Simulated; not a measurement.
SnS₂ built on the 3R-MoS2 prototype at its r2SCAN+rVV10 geometry, run at 3 levels of theory. No spin polarisation. The prototype was imposed, so other structures may be more stable.

The r2SCAN input:
```yaml
crystal:
  lattice:
    - [1.7895413981, 1.0331922079, 6.0811432281]
    - [-1.7895413981, 1.0331922079, 6.0811432281]
    - [0.0, -2.0663844159, 6.0811432281]
  atoms:
    - { symbol: Sn, position: [1.6252e-06, 1.6252e-06, 1.6252e-06] }
    - { symbol: S, position: [0.4211326489, 0.4211326489, 0.4211326489] }
    - { symbol: S, position: [0.2455323926, 0.2455323926, 0.2455323926] }
kpoints:
  mp_grid: { grid: [8, 8, 8] }
  band_path:
    path:
      - [0.0, 0.0, 0.0]
      - [-0.5, -0.5, -0.5]
      - [-0.5, -0.1859108959, -0.8140891041]
      - [-0.1859108959, 0.1859108959, -0.5]
      - [0.0, 0.0, -0.5]
      - [0.0, 0.3429554479, -0.3429554479]
      - [-0.3429554479, 0.0, -0.6570445521]
      - [-0.5, 0.0, -0.5]
      - [0.0, 0.182292, -0.182292]
      - [0.205729, 0.205729, -0.325521]
    npoints: 1
hamiltonian:
  xc: r2scan
scf:
  occupations: { method: fixed }
  n_extra_bands: 4
output:
  forces: true
  stress: true
  eigenvalues: true
```

Main results, then, where recorded, the levels near the gap in eV from the Fermi energy (columns number the bands from 0), one row a point of the path (Γ, T, H₂, H₀, L, S₀, S₂, F, Γ–S₀ (0.53), (0.206, 0.206, -0.326)):
```
Crystal: 3 atoms, lattice volume = 67.462 Å³
Symmetry: 6 space group operations
Space group: R3m (ITA 160)
```
```
Basis set: ecut = 500 eV, 1745 PW (Γ), FFT grids on a1−a3, a2−a3, a3
k-points: 65 of 512 (time reversal used)
SCF 1 converged in 8 iterations: F = -7850.789990 eV  dr2 = 7.89e-9
Free energy (F): -7850.789990 eV
Fermi energy:    6.928606 eV
--- Forces (eV/Å), atoms counted from 1 ---
  atom   1  Sn      0.00000      0.00000    -0.00247
  atom   2  S       0.00000      0.00000    -0.04433
  atom   3  S       0.00000      0.00000      0.04679
--- Stress (GPa, compression-positive) ---
        0.923227       0.000000       0.000000
        0.000000       0.923227       0.000000
        0.000000       0.000000       0.835206
  P = ⅓ Tr σ = 0.8939 GPa (8.939 kbar)
```
```tsv
band_9	band_10	band_11	band_12	band_13	band_14	band_15
-0.969	-0.590	-0.304	-0.304	0.937	5.365	5.365
-1.101	-1.101	-0.118	-0.118	2.024	5.154	5.275
-4.040	-3.478	-2.406	-0.563	1.827	3.100	7.096
-4.040	-3.478	-2.406	-0.563	1.827	3.100	7.096
-3.908	-2.500	-1.077	-0.561	0.971	2.806	5.144
-4.100	-3.431	-2.489	-0.511	1.804	3.188	6.937
-4.100	-3.431	-2.489	-0.511	1.804	3.188	6.937
-3.655	-2.699	-1.066	-0.686	1.337	3.234	5.137
-3.350	-2.968	-1.266	0.040	2.402	4.275	5.240
-3.959	-2.564	-0.934	-0.625	0.814	3.008	5.143
```

r2SCAN gives an indirect gap of 0.77 eV, from Γ–S₀ (0.53 of the way from Γ) to k = (0.206, 0.206, -0.326); the least direct gap is 1.24 eV at Γ.

DDH-PBE0. Against the first input these blocks differ (the band path and keys that only write files left aside):
```yaml
crystal:
  # lattice and atoms as above
  host: atoms
kpoints:
  mp_grid: { grid: [6, 6, 6] }
hamiltonian:
  xc:
    exchange: pbe
    correlation: pbe
    exx: { coeff: inverse_dielectric }
```

```
ε∞ on k-mesh 4×4×4 of a primitive cell: xx 9.7701, yy 9.7701, zz 12.9887; 3/Tr ε∞, of that cell with its empty space = 0.09222544416323378
Basis set: ecut = 420 eV, 1293 PW (Γ), FFT grids on a1−a2, a2, −a2+a3
k-points: 32 of 216 (time reversal used)
SCF 1 stopped early in 5 iterations: F = -7828.584868 eV  dr2 = 6.25e-6
SCF 2 converged in 8 iterations: F = -7830.307563 eV  dr2 = 5.51e-8
hybrid outer 1: dexx = +1.142e-3 eV, tail = 8.41e-7 eV
SCF 3 converged in 3 iterations: F = -7830.307558 eV  dr2 = 4.01e-10
hybrid outer 2: dexx = +4.999e-9 eV, tail = 9.94e-10 eV, Δε = 3.79e-4 eV, ΔF = 6.97e-4 eV/Å
Free energy (F): -7830.307558 eV
Fermi energy:    6.849925 eV
--- Forces (eV/Å), atoms counted from 1 ---
  atom   1  Sn      0.00000      0.00000    -0.00084
  atom   2  S       0.00000      0.00000      0.00155
  atom   3  S       0.00000      0.00000    -0.00071
--- Stress (GPa, compression-positive) ---
        1.684413       0.000000       0.000000
        0.000000       1.684413       0.000000
        0.000000       0.000000       1.607299
  P = ⅓ Tr σ = 1.6587 GPa (16.587 kbar)
```
```tsv
band_9	band_10	band_11	band_12	band_13	band_14	band_15
-0.965	-0.650	-0.319	-0.319	1.055	5.457	5.580
-1.101	-1.101	-0.129	-0.129	2.206	5.127	5.488
-4.099	-3.564	-2.450	-0.609	2.083	3.296	7.268
-4.099	-3.564	-2.450	-0.609	2.083	3.296	7.268
-3.986	-2.509	-1.094	-0.603	1.195	2.953	5.285
-4.165	-3.512	-2.535	-0.556	2.057	3.392	7.081
-4.165	-3.512	-2.535	-0.556	2.057	3.392	7.081
-3.757	-2.711	-1.121	-0.694	1.571	3.398	5.277
-3.413	-3.008	-1.291	0.005	2.662	4.448	5.365
-4.059	-2.574	-0.947	-0.671	1.036	3.164	5.278
```

The DDH-PBE0 gap is indirect, 1.03 eV (Γ–S₀ (0.53 of the way from Γ) to k = (0.206, 0.206, -0.326)), below the direct gap of 1.37 eV at Γ. The lowest empty level at Γ lies only 19 meV higher, so the place of the conduction bottom isn't settled. At this geometry DDH-PBE0 finds +1.7 GPa, compression counted positive: its own equilibrium volume is larger. The stress of a hybrid is loosely converged here.

Hartree-Fock. Against the first input these blocks differ (the band path and keys that only write files left aside):
```yaml
kpoints:
  mp_grid: { grid: [6, 6, 6] }
hamiltonian:
  xc: hf
```

```
Basis set: ecut = 420 eV, 1293 PW (Γ), FFT grids on a1−a2, a2, −a2+a3
k-points: 32 of 216 (time reversal used)
SCF 1 stopped early in 5 iterations: F = -7720.450761 eV  dr2 = 2.48e-6
SCF 2 stopped early in 7 iterations: F = -7740.390418 eV  dr2 = 1.39e-4
hybrid outer 1: dexx = +9.906e-1 eV, tail = 8.91e-3 eV
SCF 3 converged in 8 iterations: F = -7740.378654 eV  dr2 = 1.34e-10
hybrid outer 2: dexx = +5.617e-4 eV, tail = 3.28e-5 eV, Δε = 6.80e-2 eV, ΔF = 1.50e-1 eV/Å
SCF 4 converged in 6 iterations: F = -7740.378581 eV  dr2 = 1.46e-10
hybrid outer 3: dexx = +4.668e-6 eV, tail = 3.53e-7 eV, Δε = 1.56e-3 eV, ΔF = 4.21e-3 eV/Å
SCF 5 converged in 4 iterations: F = -7740.378580 eV  dr2 = 3.70e-11
hybrid outer 4: dexx = +4.570e-8 eV, tail = 4.27e-9 eV, Δε = 9.15e-5 eV, ΔF = 9.88e-5 eV/Å
Free energy (F): -7740.378580 eV
Fermi energy:    4.685572 eV
--- Forces (eV/Å), atoms counted from 1 ---
  atom   1  Sn      0.00000      0.00000    -0.00397
  atom   2  S       0.00000      0.00000    -1.21443
  atom   3  S       0.00000      0.00000      1.21841
--- Stress (GPa, compression-positive) ---
        1.917364       0.000000       0.000000
        0.000000       1.917364       0.000000
        0.000000       0.000000      -2.321916
  P = ⅓ Tr σ = 0.5043 GPa (5.043 kbar)
```
```tsv
band_9	band_10	band_11	band_12	band_13	band_14	band_15
-1.177	-1.041	-0.246	-0.246	7.157	12.306	12.382
-1.358	-1.358	0.000	0.000	8.493	11.922	12.258
-5.280	-4.677	-3.068	-0.942	8.333	9.560	14.562
-5.280	-4.677	-3.068	-0.942	8.333	9.560	14.562
-5.144	-3.188	-1.283	-0.701	6.954	8.986	11.883
-5.394	-4.589	-3.178	-0.869	8.282	9.707	14.243
-5.394	-4.589	-3.178	-0.869	8.282	9.707	14.243
-4.773	-3.464	-1.564	-0.780	7.599	9.552	11.921
-4.377	-3.684	-1.505	-0.157	9.070	10.936	12.111
-5.225	-3.278	-1.096	-1.012	6.951	9.254	11.870
```

With Hartree-Fock the valence top lies at T and the conduction bottom at k = (0.206, 0.206, -0.326), 6.95 eV higher; the smallest vertical gap, at Γ, is 7.40 eV. With the atoms held, the mean pressure is +0.5 GPa (compression positive). (The program warns that its thresholds are loose for a hybrid's stress.)

Small level splittings and stresses of the hybrids carry the error of their coarser meshes.

Totals of different functionals can't be compared.

Spin-orbit coupling is left out.

Timing: 7 timed runs behind this (inputs of 3 atoms) took 5.1 s to 3.5 min of wall time each (median 68 s), on 2 threads of Arm Neoverse V2. Of these: PBE band structure, 5.1 s; r2SCAN single point, 9.7 s; r2SCAN+rVV10 relaxation, 78 s. Launch command: `dft run input.yaml --threads 2 --pin off --max-ram 2211MiB --backend cpu --events-out ev --progress --plain --runs-dir out`. Each time covers all that its run computed. The machines were shared, and the program was a development build.
